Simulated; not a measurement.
Ti, beta-Sn type: geometry optimisation

Level of theory: DFT, LDA (PW92), plane waves (420 eV) with PAW, scalar-relativistic. The PAW files were generated under PBE, with cores re-solved for the functional.

k-point mesh 13×13×9, Fermi-Dirac smearing 0.1 eV, no spin polarisation. Cell and atoms relax.

Starting structure:

```yaml
crystal:
  lattice:
    - [-2.5702241168, 2.5702241168, 1.4033423678]
    - [2.5702241168, -2.5702241168, 1.4033423678]
    - [2.5702241168, 2.5702241168, -1.4033423678]
  atoms:
    - { symbol: Ti, position: [0.0, 0.0, 0.0] }
    - { symbol: Ti, position: [0.75, 0.25, 0.5] }
hamiltonian:
  xc: lda
  pseudopotentials:
    kind: paw
    paw:
      Ti: "pseudopotentials/Ti.paw"
basis:
  ecutwfc: 420
  fft_grid_basis: typed
kpoints:
  mp_grid: { grid: [13, 13, 9], shift: [0, 0, 0] }
magnetization:
  spin_polarized: false
scf:
  occupations: { method: fermi_dirac, width: 0.1 }
relax:
  max_steps: 60
  f_tol: 0.01
  cell: {}
```

The pressure at the start is -12.2 GPa. By how much does the volume change?

From 18.54 to 16.12 Å³ per atom, -13.1 %. The final cell has a = 2.864 Å, c = 4.538 Å (c/a = 1.585).

The cell has left the beta-Sn structure type; it ends in P6_3/mmc.

How much energy does the relaxation gain?

488.3 meV per atom.

The k-point mesh keeps fewer symmetry operations than the starting structure has, so the cell can leave it.

The run behind this (2 atoms in its input) took 3.4 min (wall time) on 2 threads (processor not recorded). The program was a development build.
